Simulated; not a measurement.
Input

```yaml
crystal:
  lattice:
    - [2.9358559451, 0.0, 0.0]
    - [-1.4679279726, 2.5425258303, 0.0]
    - [0.0, 0.0, 4.6416239676]
  atoms:
    - { symbol: Ti, position: [0.3333333333, 0.6666666667, 0.25] }
    - { symbol: Ti, position: [0.6666666667, 0.3333333333, 0.75] }
hamiltonian:
  xc: r2scan
  pseudopotentials:
    kind: paw
    paw:
      Ti: "pseudopotentials/Ti.paw"
basis:
  ecutwfc: 500
  fft_grid_basis: typed
kpoints:
  mp_grid: { grid: [12, 12, 7], shift: [0, 0, 0] }
magnetization:
  spin_polarized: false
scf:
  occupations: { method: cold, width: 0.6 }
  lower_state_search: "off"
output:
  stress: true
  write_density: true
  write_potential: true
  elf: true
  volumetric_format: npy
```

and its output:

```
band count auto-derived: 17 (N_el = 24.0; filled up to band 12; 16 by the electrons, moments and atoms)
Engine: dft, x86_64-unknown-linux-gnu
Pseudopotentials: kind: paw
Pseudopotential: Ti, paw, valence charge 12, recommended cutoff 500 eV (meta_gga) 
Functional definition: r2SCAN
  parameter k0 = 0.174
  parameter k1 = 0.065
  parameter a1 = 4.9479
  exchange = r2scan_x(k0 = k0, k1 = k1, a1 = a1)
  correlation = r2scan_c
Crystal: 2 atoms, lattice volume = 34.647 Å³
Basis set: ecut = 500 eV, 881 PW (Γ), exchange–correlation on 96×96×144 points (64 copies of the dense FFT grid, shifted against one another)
Bands: 17, of which v1, the nominal top of the filled ones, is band 12 counted from 1 (11 counted from 0)
Symmetry: 24 space group operations
Space group: P63/mmc (ITA 194), of the structure as read, at distance tolerance 3.3e-5 Å
k-points: 76 of 1008
Non-local potential: Ti, projectors of the file, l = 0: 3, l = 1: 2, l = 2: 3, l = 3: 1
PAW form: soft (Blöchl's): semilocal exchange-correlation on the pseudo side does not see the compensation charge
PAW frozen core: Ti, regenerated for the run's functional (the file was generated under x = pbe(κ = 0.804, μ = 0.2195149727645171), c = pbe(β = 0.06672455060314922))
PAW one-centre angular grid: Ti, 590 points (default); XC on 160 Gauss nodes
Initial density: superposition of atomic densities (neutral atoms: chi_scale 0, normalization atom), corrected by the library's trained network
Initial wavefunctions: pseudopotential atomic-orbital guess
Functional: x = r2scan, c = r2scan; τ floored in thin density (d = 2e-4 eV/Å³)
SCF iter   1: F=—  HF=-5008.672139 eV  |F-HF|=—  |Δ(HF+E_count)|=         —  Δρ=1.65e-2  dr2=8.46e-2  dr2_τ=1.55e-2  ethr=1.77e-3  ⟨swp⟩=3.3  Hψ=4482  notcnv=0
SCF iter   2: F=—  HF=-5008.715105 eV  |F-HF|=—  |Δ(HF+E_count)|=   4.30e-2  S|Δr|=    0.00e0  Δρ=5.73e-3  dr2=1.01e-2  dr2_τ=8.06e-4  ethr=3.52e-4  ⟨swp⟩=2.8  Hψ=2852  notcnv=0
SCF iter   3: F=—  HF=-5008.715383 eV  |F-HF|=—  |Δ(HF+E_count)|=   2.79e-4  S|Δr|=    0.00e0  Δρ=1.57e-3  dr2=3.53e-4  dr2_τ=1.02e-4  ethr=4.22e-5  ⟨swp⟩=3.0  Hψ=2550  notcnv=0
SCF iter   4: F=—  HF=-5008.715946 eV  |F-HF|=—  |Δ(HF+E_count)|=   5.63e-4  S|Δr|=    0.00e0  Δρ=3.68e-4  dr2=1.91e-5  dr2_τ=2.48e-6  ethr=1.47e-6  ⟨swp⟩=2.0  Hψ=2054  notcnv=0
SCF iter   5: F=—  HF=-5008.715978 eV  |F-HF|=—  |Δ(HF+E_count)|=   3.24e-5  S|Δr|=    0.00e0  Δρ=3.37e-5  dr2=1.94e-7  dr2_τ=2.14e-8  ethr=7.94e-8  ⟨swp⟩=2.2  Hψ=2177  notcnv=0
SCF iter   6: F=-5008.715979 eV  HF=-5008.715979 eV  |F-HF|=3.18e-10  |Δ(HF+E_count)|=   1.57e-7  S|Δr|=    0.00e0  Δρ=5.77e-6  dr2=6.41e-9  dr2_τ=6.22e-10  ethr=4.17e-10  ⟨swp⟩=7.4  Hψ=7721  notcnv=0
SCF 1 converged in 6 iterations: F = -5008.715979 eV  dr2 = 6.41e-9
SCF converged after 6 iterations
Stability not checked: this state was not tested for a lower state beside it, because cold or Methfessel-Paxton smearing, or corrected tetrahedra, fill the levels in a way that the test cannot read (fill_not_monotonic; see scf.lower_state_search)
Free energy (F): -5008.715979 eV
Harris-Foulkes:  -5008.715979 eV  (|F-HF|=3.18e-10)
Internal energy: -5008.777184 eV  (E = F + TS)
E sigma→0 (E₀):  -5008.736380 eV
Entropy (-TS):   0.061205 eV (30.603 meV/atom)
Fermi energy:    13.357233 eV
Step filling:    the computed levels leave a gap of 0.0008 eV = 0.0 smearing widths at the electron count; against every level under it full and every level over it empty, smearing changes F+E_penalty+E_count by +22.764 meV and its σ→0 estimate by +2.362 meV
--- Per-component energies (eV) ---
  E_band       = -340.556206
  E_kinetic    = 544.748168
  E_local      = -1616.049487  (includes V_loc(G=0)·N_el)
  E_nonlocal   = 14.456556
  E_hartree    = 661.742292
  E_xc         = -185.701188
  E_vxc        = -265.417158  (∫ρ·V_xc dr)
  E_paw        = -2113.330404  (= ΣΔE_a)
  E_vpaw       = -360.028125  (= ΣTr[D̂ρ^β])
  E_aug_tail   = 0.000172  (compensation charges beyond the density's cutoff)
  E_vtau       = 18.245868  (kinetic-family band-sum trace: ∫τ·v_τ [+ j·A + Jᵃ·Aᵃ] dr)
  E_ewald      = -2314.136379
  E_core_change = -0.506914  (= ΣΔE_core)
  E_smearing   = 0.061205  (= −TS)
  E_closure    = 0.000000  (closes the sum)
  Σ components = -5008.715979   (vs F -5008.715979, Δ=0.00e0)
--- Stress (GPa, compression-positive) ---
        0.026970       0.000000       0.000000
        0.000000       0.026970       0.000000
        0.000000       0.000000      -0.827965
  P = ⅓ Tr σ = -0.2580 GPa (-2.580 kbar)
--- Band table (eV; the first three rows and the last of 76) ---
  k-point 0: bands = ["-45.8017", "-45.6563", "-21.3435", "-20.6892", "-20.6892", "-20.5994", "-20.5851", "-20.5851", "6.8043", "10.5877", "14.0513", "14.3108", "14.3108", "14.4423", "14.8450", "14.8450", "15.2721"]
  k-point 1: bands = ["-45.7946", "-45.6636", "-21.3082", "-20.6841", "-20.6841", "-20.6379", "-20.5903", "-20.5903", "6.9854", "10.4792", "13.7920", "14.2372", "14.2372", "14.3373", "14.7487", "14.7487", "15.4601"]
  k-point 2: bands = ["-45.7746", "-45.6840", "-21.2082", "-20.7446", "-20.6697", "-20.6697", "-20.6048", "-20.6048", "7.5079", "10.0440", "13.4240", "14.0552", "14.1507", "14.1507", "14.5291", "14.5291", "15.8648"]
  k-point 75: bands = ["-45.6444", "-45.6444", "-21.1545", "-21.1545", "-20.9961", "-20.9423", "-20.7112", "-20.7112", "12.0550", "12.1170", "12.3302", "12.3302", "13.1561", "13.1561", "15.1652", "15.5033", "16.7821"]
```

Launched by

```sh
dft run input.yaml --threads 1 --pin off --max-ram 3584MiB --backend cpu --events-out ev --progress --plain --runs-dir out
```

On 1 thread of Intel(R) Xeon(R) Platinum 8259CL CPU @ 2.50GHz (Skylake/Cascade Lake) (shared host) this took about 7.8 s of wall time and 7.8 s of CPU time.
